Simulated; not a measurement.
Method: DFT PBE, scalar-relativistic, plane waves, PAW. All cells share a 420 eV cutoff and Γ-centred k meshes spaced at most about 0.3 Å⁻¹ (about 0.25 or finer for metals, 2π included). No spin polarisation in the final relaxations.

These are static total energies at zero pressure.

Two forms of ZrGe5 were relaxed alike.

A.

```
Zr Ge
1.0
     5.33613    0.00000    0.00000
    -2.66806    4.62122    0.00000
     0.00000    0.00000    4.95174
Zr Ge
1 5
Direct
  0.00000 0.00000 0.00000
  0.50000 0.00000 0.50000
  0.50000 0.50000 0.50000
  0.00000 0.50000 0.50000
  0.33333 0.66667 0.00000
  0.66667 0.33333 0.00000
```

B.

```
Zr Ge
1.0
     6.34618    0.00000    0.00000
     0.00000    6.34618    0.00000
     0.00000    0.00000    3.76500
Zr Ge
1 5
Cartesian
  3.1731 3.1731 1.8825
  5.1519 3.1731 0.0000
  1.1942 3.1731 0.0000
  3.1731 5.1519 0.0000
  3.1731 1.1942 0.0000
  0.0000 0.0000 1.8825
```

Question: Which is lower in energy, and by how much?

Answer: A is lower, by 149 meV/atom. A has the CaCu5 type, space group P6/mmm (No. 191), 20.4 Å³/atom and no gap on its mesh; B has space group P4/mmm (No. 123), 25.3 Å³/atom and no gap. Counting Ge atoms around Zr (those within 1.25 times the shortest such distance or 1.15 times the sum of covalent radii, 1.27 where that leaves under three; a plus sign parts nearer from farther groups), A has Zr 6+12 and B has Zr 8. B holds Ge–Ge pairs (shortest 2.39 Å); in A the shortest Ge–Ge distance is 2.67 Å, near bonding range too. The denser one is the lower, and pressure would at first widen the difference. Even the lower one lies +0.31 eV/atom against the reference forms of the elements (uncorrected), so neither is stable at this level. In A, Zr is surrounded by 6 Ge at 3.08 Å and 12 Ge at 3.64 Å; around Ge on a site of symmetry mmm lie 4 Ge at 2.67 Å and 4 Ge at 2.92 Å; Ge on a site of symmetry -6m2 has 9 Ge at 2.92–3.08 Å and 3 Zr at 3.08 Å. In B, Zr is surrounded by 8 Ge at 2.73 Å; around Ge on a site of symmetry m2m lie 1 Ge at 2.39 Å, 2 Zr at 2.73 Å, 2 Ge at 2.80 Å and 7 Ge at 3.77–3.96 Å; around Ge on a site of symmetry 4/mmm lie 18 Ge at 3.77–3.88 Å (long against covalent radii, as for large ions). Both come from invented guesses. A third cell relaxed alike, in P-62m, lies 0.32 eV/atom below the lower of the two.

Ge stands nearly free of neighbours here, and without spin polarisation the energy of such atoms comes out too high. Cells relaxed within their symmetry can be saddle points.

Timing: 3 of the runs behind this (PBE cell relaxation; inputs of 6 atoms) needed 3 to 5.5 min of wall time each, on one thread of Arm Neoverse V1. Launch command: `dft run input.yaml --threads 1 --pin off --max-ram 2560MiB --backend cpu --events-out ev --progress --plain --runs-dir out`. The hosts were shared, and the program was a development build.
